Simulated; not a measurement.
# AgO: a single-point run

Wanted: a converged single-point run for AgO, and a check of what comes out. The structure is shown as the input types it.

Computed with an electronic-structure code (DFT, r2SCAN, all-electron LAPW, scalar-relativistic, unless a step's input says otherwise).

**1. The starting structure**

The structure is cubic, space group F-43m (No. 216). The conventional cell has a = 4.816 Å, b = 4.816 Å, c = 4.816 Å, α = 90.00°, β = 90.00°, γ = 90.00°. Ag (site symmetry -43m) is surrounded by 4 O at 2.09 Å. O (site symmetry -43m) has 4 Ag at 2.09 Å as nearest neighbours.

Structure file:

```cif
data_structure
_symmetry_space_group_name_H-M 'F-43m'
_symmetry_Int_Tables_number 216
_cell_length_a 4.8160
_cell_length_b 4.8160
_cell_length_c 4.8160
_cell_angle_alpha 90.000
_cell_angle_beta 90.000
_cell_angle_gamma 90.000
_cell_volume 111.70
loop_
_atom_site_label
_atom_site_type_symbol
_atom_site_symmetry_multiplicity
_atom_site_Wyckoff_symbol
_atom_site_fract_x
_atom_site_fract_y
_atom_site_fract_z
_atom_site_occupancy
Ag1 Ag 4 a 0.00000 0.00000 0.00000 1
O1 O 4 d 0.25000 0.25000 0.75000 1
```

**2. Running it**

The input, input.yaml:

```yaml
crystal:
  lattice:
    - [0.0, 2.408, 2.408]
    - [2.408, 0.0, 2.408]
    - [2.408, 2.408, 0.0]
  atoms:
    - { symbol: Ag, position: [0.0, 0.0, 0.0] }
    - { symbol: O, position: [0.25, 0.25, 0.25] }
kpoints:
  mp_grid: { grid: [1, 1, 1] }
  band_path:
    path:
      - [0.0, 0.0, 0.0]
      - [-0.5, -0.5, 0.0]
      - [-0.375, -0.375, 0.25]
      - [-0.375, 0.0, 0.375]
      - [0.0, 0.0, 0.0]
      - [0.0, 0.0, 0.5]
      - [-0.5, -0.25, 0.25]
      - [-0.5, -0.5, 0.0]
    npoints: 14
scf:
  occupations: { method: fermi_dirac, width: 0.03 }
  max_iter: 50
hamiltonian:
  xc: r2scan
  pseudopotentials: { kind: all_electron, lapw: { basis_error: 0.001 } }
output:
  forces: true
  stress: true
  eigenvalues: true
  populations: true
```

Started as:

```
$ dft run input.yaml --threads 1 --pin off --max-ram 2048MiB --backend cpu --events-out ev --progress --plain --runs-dir out
```

Q: Will this input give a usable result? If not, why, and what should change?

The run converged and reported no error. It gives a pressure of 33 GPa, which is large; a structure far from rest gives such values too, whatever the setting.

Look at the input: kpoints.mp_grid.grid is [1, 1, 1]. One k-point can't sample the Brillouin zone of so small a cell.

Run again and compare: set kpoints.mp_grid.grid to [10, 10, 10].

Run times: of two timed runs behind this (inputs of 2 atoms), the shorter needed 18 s of wall time and the longer 30 s, on one thread of Arm Neoverse V2. The hosts were shared, and the program was a development build.
